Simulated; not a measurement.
BeI2 in the 3R-MoS2 structure, relaxed with r2SCAN+rVV10: space group R3m (No. 160), trigonal; conventional cell a = 3.785 Å, c = 21.010 Å, 28.96 Å³ an atom. Be has 6 I at 2.77 Å; I has 3 Be at 2.77 Å. One-shot G0W0@PBE on a 4×4×4 mesh (contour deformation, no spin-orbit coupling), from a PBE gap of 1.375 eV over the mesh points (the G0W0 gap is indirect on the mesh); the number N of bands summed and the screening cutoff rise together. Simulation only: spin-unpolarised, and no claim that this is the phase found in nature.

| N | cutoff (eV) | 1000/N | G0W0 gap (eV) |
| --- | --- | --- | --- |
| 159 | 80 | 6.289 | 2.238 |
| 344 | 140 | 2.907 | 2.396 |

Question: Lay a straight line in 1000/N through these rows.

Answer: The slope is -0.0467 eV per unit of 1000/N and the intercept 2.532 eV.

Question: Predict the gap at N = 618 (210 eV).

Answer: 2.532 + (-0.0467) × 1.618 = 2.456 eV; the run gives 2.469 eV, +0.013 eV from the line.

Question: With that run's result added, what limit do the last two rows suggest?

Answer: Their slope is (2.469 − 2.396)/(1.618 − 2.907) = -0.0566, which meets 1/N = 0 at 2.56 eV, against 2.532 eV from the first line. The slope steepens, so 1/N isn't yet asymptotic and the true limit probably lies higher still; the k mesh isn't extrapolated.

Spin-orbit coupling is left out, which matters wherever the heavy atoms make up the band edges.

Timing: 3 timed runs behind this (inputs of 3 atoms) took 79 s to 25 min of wall time each, on 2 threads of Arm Neoverse V2. Launch command: `dft run input.yaml --threads 2 --pin off --max-ram 3686MiB --backend cpu --events-out ev --progress --plain --runs-dir out`. The hosts were shared, so the times are rough. The program was a development build.
